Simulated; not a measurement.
Calculated with an electronic-structure code: CdSnO₃, settings compared

The input file (plane waves):

```yaml
crystal:
  lattice:
    - [2.693586, 4.665428, 0.0]
    - [-2.693586, 4.665428, 0.0]
    - [0.0, -3.110282, 5.258833]
  atoms:
    - { symbol: O, position: [0.5621, 0.9638, 0.7149] }
    - { symbol: O, position: [0.189, 0.5621, 0.7149] }
    - { symbol: O, position: [0.9638, 0.189, 0.7149] }
    - { symbol: O, position: [0.4379, 0.0362, 0.2851] }
    - { symbol: O, position: [0.811, 0.4379, 0.2851] }
    - { symbol: O, position: [0.0362, 0.811, 0.2851] }
    - { symbol: Cd, position: [0.36694, 0.36694, 0.10082] }
    - { symbol: Cd, position: [0.63306, 0.63306, 0.89918] }
    - { symbol: Sn, position: [0.15927, 0.15927, 0.47781] }
    - { symbol: Sn, position: [0.84073, 0.84073, 0.52219] }
  symmetry: { tolerance: 0.0003 }
kpoints:
  mp_grid: { grid: [4, 4, 4], shift: [0, 0, 0] }
magnetization:
  spin_polarized: false
scf:
  occupations: { method: fermi_dirac }
hamiltonian:
  pseudopotentials: { kind: paw }
  xc: pbe
basis:
  ecutwfc: 420
output:
  forces: true
  stress: true
  eigenvalues: true
```

The command:

```bash
dft run input.yaml --threads 1 --pin off --max-ram 2560MiB --backend cpu --events-out ev --progress --plain --runs-dir out
```

Origin of the cell: a known structure type with other elements, at an estimated volume, so it need not be a known compound.

The smearing width isn't typed, so it takes its default of 0.1 eV.

Output of this run (shortened):

```
SCF iter   1: F=—  HF=-31960.271599 eV  Δρ=1.39e-3  dr2=2.55e-3  defer=14
SCF iter   2: F=—  HF=-31960.273978 eV  Δρ=6.91e-4  dr2=5.16e-4  defer=15
SCF iter   3: F=—  HF=-31960.274393 eV  Δρ=2.37e-4  dr2=7.03e-5  defer=1
SCF iter   4: F=—  HF=-31960.274392 eV  Δρ=7.36e-5  dr2=8.04e-6  defer=1
SCF iter   5: F=—  HF=-31960.274396 eV  Δρ=2.99e-5  dr2=1.61e-6  defer=1
SCF iter   6: F=—  HF=-31960.274397 eV  Δρ=9.20e-6  dr2=1.23e-7  defer=1
SCF iter   7: F=-31960.274398 eV  HF=-31960.274398 eV  Δρ=2.65e-6  dr2=8.32e-9
SCF 1 converged in 7 iterations: F = -31960.274398 eV  dr2 = 8.32e-9
SCF converged after 7 iterations
Free energy (F): -31960.274398 eV
Harris-Foulkes:  -31960.274398 eV  (|F-HF|=9.67e-9)
Internal energy: -31960.273856 eV  (E = F + TS)
E sigma→0 (E₀):  -31960.274127 eV
Entropy (-TS):   -0.000541 eV (-0.054 meV/atom)
Fermi energy:    9.996513 eV
--- Per-component energies (eV) ---
  E_band       = -958.705287
  E_kinetic    = 2448.075075
  E_local      = -9987.915052  (includes V_loc(G=0)·N_el)
  E_nonlocal   = 303.292950
  E_hartree    = 4761.777610
  E_xc         = -1555.937757
  E_vxc        = -1195.402301  (∫ρ·V_xc dr)
  E_paw        = -17417.294083  (= ΣΔE_a)
  E_vpaw       = -2050.323688  (= ΣTr[D̂ρ^β])
  E_aug_tail   = 0.014567  (compensation charges beyond the density's cutoff)
  E_ewald      = -10512.287167
  E_smearing   = -0.000541  (= −TS)
  Σ components = -31960.274398   (vs F -31960.274398, Δ=0.00e0)
--- Forces (eV/Å), atoms counted from 1 ---
  atom   1  O      0.039098    -1.438609     1.810123
  atom   2  O      1.226323     0.753165     1.810123
  atom   3  O     -1.265421     0.685445     1.810123
[… 2 lines left out …]
  atom   6  O      1.265421    -0.685445    -1.810123
  atom   7  Cd    -0.000000     0.000000     0.132768
  atom   8  Cd     0.000000    -0.000000    -0.132768
  atom   9  Sn    -0.000000     0.000000     0.191641
  atom  10  Sn     0.000000    -0.000000    -0.191641
  max |Σ_I F_I| component: 4.44e-16 eV/Å
--- Stress (GPa, compression-positive) ---
       13.064565       0.000000      -0.000000
       -0.000000      13.064565      -0.000002
        0.000000      -0.000002       8.268398
  P = ⅓ Tr σ = 11.4658 GPa (114.658 kbar)
```

The same input was run again with these changes:

1. `total_charge` default → -1
2. `hamiltonian.pseudopotentials` { kind: paw } → { kind: nc, accuracy: standard }
3. `crystal.symmetry` { tolerance: 0.0003 } → { detect: false }
4. `scf.convergence.dr2_threshold` default → 1.0e-06; `scf.occupations.width` default → 0.1

```csv
run,end,SCF iterations,P (GPa),max force component (eV/Å),moment (μB),ΔE(σ→0) (meV/atom)
base,converged,7,11.47,1.810,–,0
1,converged,8,–,1.550,–,–
2,converged,9,17.78,3.302,–,–
3,converged,8,11.47,1.810,–,0.00
4,converged,6,11.47,1.810,–,0.00
```

Energies are compared only where functional, datasets, charge and starting cell are the same.

Run 1: charged cell with a uniform background, whose pressure depends on convention; no moments, though an odd count or open d shells may carry them; the k mesh is coarse if the cell is a metal.
Run 2: the cutoff lies below the datasets' advice.
Run 4: the SCF threshold is loose for forces.

Time of the base run: 5 s on 1 thread of Arm Neoverse V2 (shared host), peak memory 0.44 GiB, from the program's own first density.
